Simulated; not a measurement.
Choice of functional: LaN

```xyz
2
Lattice="0.0000 2.8064 2.8064 2.8064 0.0000 2.8064 2.8064 2.8064 0.0000" Properties=species:S:1:pos:R:3 pbc="T T T"
La    0.0000    0.0000    0.0000
N     1.4032    1.4032    1.4032
```

Atoms are numbered in the order listed.

The structure comes from a relaxation in the same program, started in the zincblende type, and has space group F-43m. Whether it is a known phase or the ground state wasn't checked.

No spin–orbit coupling, which matters for the heavy atoms here.

One fixed cell is solved with several functionals by full-potential LAPW, scalar-relativistically. A positive pressure means that the functional wants a larger cell.

Sampling and basis: a Γ-centred 11×11×11 k mesh, Fermi–Dirac smearing of 0.05 eV, basis error target 1 meV/atom, no spin polarisation.

```json
{"setting": "PBE", "P (GPa)": "0.03", "gap over the k mesh and a high-symmetry path (eV)": "1.17", "lowest level at Γ above −25 eV, from the valence-band top or, without a gap, the Fermi level (eV)": "-14.24"}
{"setting": "LDA", "P (GPa)": "?", "gap over the k mesh and a high-symmetry path (eV)": "1.00", "lowest level at Γ above −25 eV, from the valence-band top or, without a gap, the Fermi level (eV)": "-14.17"}
{"setting": "PBEsol", "P (GPa)": "-3.05", "gap over the k mesh and a high-symmetry path (eV)": "?", "lowest level at Γ above −25 eV, from the valence-band top or, without a gap, the Fermi level (eV)": "-14.19"}
{"setting": "r²SCAN", "P (GPa)": "-0.35", "gap over the k mesh and a high-symmetry path (eV)": "1.51", "lowest level at Γ above −25 eV, from the valence-band top or, without a gap, the Fermi level (eV)": "-14.77"}
```

Problem. Fill in "gap over the k mesh and a high-symmetry path (eV)" for the row "PBEsol".

Solution. 1.06.

Problem. What belongs in the row "LDA", column "P (GPa)"?

Solution. -5.03.

Run times: 3 timed runs behind this (inputs of 2 atoms) took 28 to 33 s of wall time each, on one thread (processor not recorded). Launch command of the longest: `dft run input.yaml --threads 1 --pin off --max-ram 2048MiB --backend cpu --events-out ev --progress --plain --runs-dir out`. The program was a development build.
